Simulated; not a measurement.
The calculation used DFT PBE, scalar-relativistic, plane waves, PAW. Several structures of K₂In₂Ag₃ from a search were relaxed, and the powder pattern of one of them was computed from 10° to 70° in 2θ (λ = 1.5406 Å).

Cu Kα1 powder pattern (kinematic, no thermal factors).
| 2θ (°) | relative intensity |
| --- | --- |
| 10.82 | 100 |
| 18.23 | 26 |
| 21.25 | 20 |
| 21.74 | 19 |
| 28.52 | 38 |
| 31.85 | 13 |
| 32.86 | 32 |
| 33.73 | 55 |
| 36.94 | 19 |
| 37.84 | 19 |
| 38.61 | 63 |
| 38.89 | 35 |
| 43.27 | 32 |
| 44.32 | 2 |
| 46.42 | 4 |
| 48.29 | 4 |
| 49.56 | 4 |
| 50.27 | 10 |
| 50.88 | 4 |
| 54.72 | 11 |
| 55.60 | 10 |
| 56.26 | 3 |
| 56.75 | 2 |
| 57.96 | 11 |
| 59.02 | 23 |
| 59.65 | 3 |
| 60.75 | 9 |
| 61.50 | 9 |
| 66.11 | 4 |
| 66.56 | 15 |
| 67.15 | 1 |
| 67.67 | 5 |
| 68.64 | 2 |
| 68.91 | 4 |
| 69.22 | 8 |
| 69.66 | 1 |

Problem. Which structure gives it?
A.

```
K In Ag
1.0
     6.86199    0.00000    0.00000
    -3.43099    5.94266    0.00000
     0.00000    0.00000    6.27202
K In Ag
2 2 3
Direct
  0.00000 0.00000 0.50000
  0.66667 0.33333 0.00000
  0.33333 0.66667 0.25896
  0.33333 0.66667 0.74104
  0.13508 0.86492 0.00000
  0.13508 0.27017 0.00000
  0.72983 0.86492 0.00000
```

B.

```
K In Ag
1.0
     5.61479    0.00000    0.00000
    -2.80739    4.86255    0.00000
     0.00000    0.00000    8.16941
K In Ag
2 2 3
Direct
  0.00000 0.00000 0.72003
  0.00000 0.00000 0.19961
  0.33333 0.66667 0.85476
  0.66667 0.33333 0.85476
  0.50000 0.00000 0.50611
  0.00000 0.50000 0.50611
  0.50000 0.50000 0.50611
```

C.

```
K In Ag
1.0
     5.98305    0.00000    0.00000
    -2.99153    5.18148    0.00000
     0.00000    0.00000    6.20352
K In Ag
2 2 3
Cartesian
  0.0000 3.4543 0.0000
  2.9915 1.7272 0.0000
  0.0000 0.0000 3.1018
  0.0000 0.0000 0.0000
  2.9915 0.0000 3.1018
  -1.4958 2.5907 3.1018
  1.4958 2.5907 3.1018
```

D.

```
K In Ag
1.0
     3.18335    1.83791    5.98067
    -3.18335    1.83791    5.98067
     0.00000   -3.67581    5.98067
K In Ag
2 2 3
Direct
  0.50000 0.50000 0.50000
  0.00000 0.00000 0.00000
  0.29247 0.29247 0.29247
  0.70753 0.70753 0.70753
  0.00000 0.00000 0.50000
  0.50000 0.00000 0.00000
  0.00000 0.50000 0.00000
```

Solution. B. Its strongest line, at 2θ = 10.82°, has d = λ/(2 sin θ) = 8.169 Å and is the (0 0 1) reflection of the conventional P6mm cell with a = 5.615 Å, c = 8.169 Å. The others have their strongest lines at 14.9° (P-6m2); 18.9° (R-3m); 34.6° (P6/mmm). In energy it lies 43 meV/atom above the lowest of those shown.

These are computed cells and needn't be stable.

Timing: 4 of the runs behind this (PBE cell relaxation; inputs of 7 atoms) took 60 s to 4.6 min of wall time each, on one thread of Arm Neoverse V1. Launch command: `dft run input.yaml --threads 1 --pin off --max-ram 2560MiB --backend cpu --events-out ev --progress --plain --runs-dir out`. The hosts were shared, so the times are rough. The program was a development build.
